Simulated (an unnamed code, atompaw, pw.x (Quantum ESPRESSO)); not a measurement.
**What a changed setting does to a pw.x run (sc W)**

Potential: PAW, atompaw 4.2.0.5, PBE; core [Kr] 4d10 4f14, reference 5s2 5p6 5d4 6s2 6p0; waves: 5s (bound): rc 1.56 bohr; 6s (bound): rc 2.66 bohr; 5p (bound): rc 1.52 bohr; 6p (bound, empty): rc 2.66 bohr; 5d (bound): rc 2.66 bohr; 5d channel at 0.9 Ry: rc 2.66 bohr; 5f channel at 0.15 Ry: rc 2.18 bohr; local part: bessel scheme, radius 1.80 bohr; core correction: smooth core density matched at 2.46 bohr; augmentation: sinc compensation charge, radius 2.62 bohr; PAW radius 2.66 bohr; waves and projectors: custom rrkj gramschmidtortho.

The reference run (k-mesh 12³, cutoffs 75/750 Ry, Fermi–Dirac 0.01 Ry, mixing_beta 0.4, conv_thr 1e-9, no spin) gives -2.87 GPa at 18.539 Å³/atom, where all-electron LAPW gives -2.09 GPa. This run, with its own iteration cap, changes ecutwfc to 5, a wrong or extreme entry chosen on purpose.

```
&control
  calculation='scf', prefix='x', pseudo_dir='./', outdir='./tmp', tstress=.true., disk_io='none'
/
&system
  ibrav=0, nat=1, ntyp=1, ecutwfc=5, ecutrho=750, nbnd=15,
  occupations='smearing', smearing='fd', degauss=0.01
/
&electrons
  conv_thr=1e-09, mixing_beta=0.4, electron_maxstep=70
/
ATOMIC_SPECIES
W 1.0 W.UPF
CELL_PARAMETERS angstrom
  2.64664343 0.00000000 0.00000000
  0.00000000 2.64664343 0.00000000
  0.00000000 0.00000000 2.64664343
ATOMIC_POSITIONS crystal
W 0.0000 0.0000 0.0000
K_POINTS automatic
12 12 12 0 0 0
```

```bash
pw.x < W.scf.in > W.scf.out
```

Q: How does the run end?

A: It stops with "memory_report: more bands than PWs!".

```
Message from routine setup:
     using ibrav=0 with symmetry is DISCOURAGED, use correct ibrav instead
     lattice parameter (alat)  =       5.0014  a.u.
     unit-cell volume          =     125.1074 (a.u.)^3
     number of electrons       =        14.00
     number of Kohn-Sham states=           15
     kinetic-energy cutoff     =       5.0000  Ry
     charge density cutoff     =     750.0000  Ry
     scf convergence threshold =      1.0E-09
     Exchange-correlation= SLA PW PBX PBC
     number of k points=    84  Fermi-Dirac smearing, width (Ry)=  0.0100
     Error in routine memory_report (1):
     more bands than PWs!
```

The run took about 0.6 s on one core of a shared host (Intel(R) Xeon(R) 6975P-C, 192 threads, 378 GiB, load 79).

The version of Quantum ESPRESSO was 7.5.
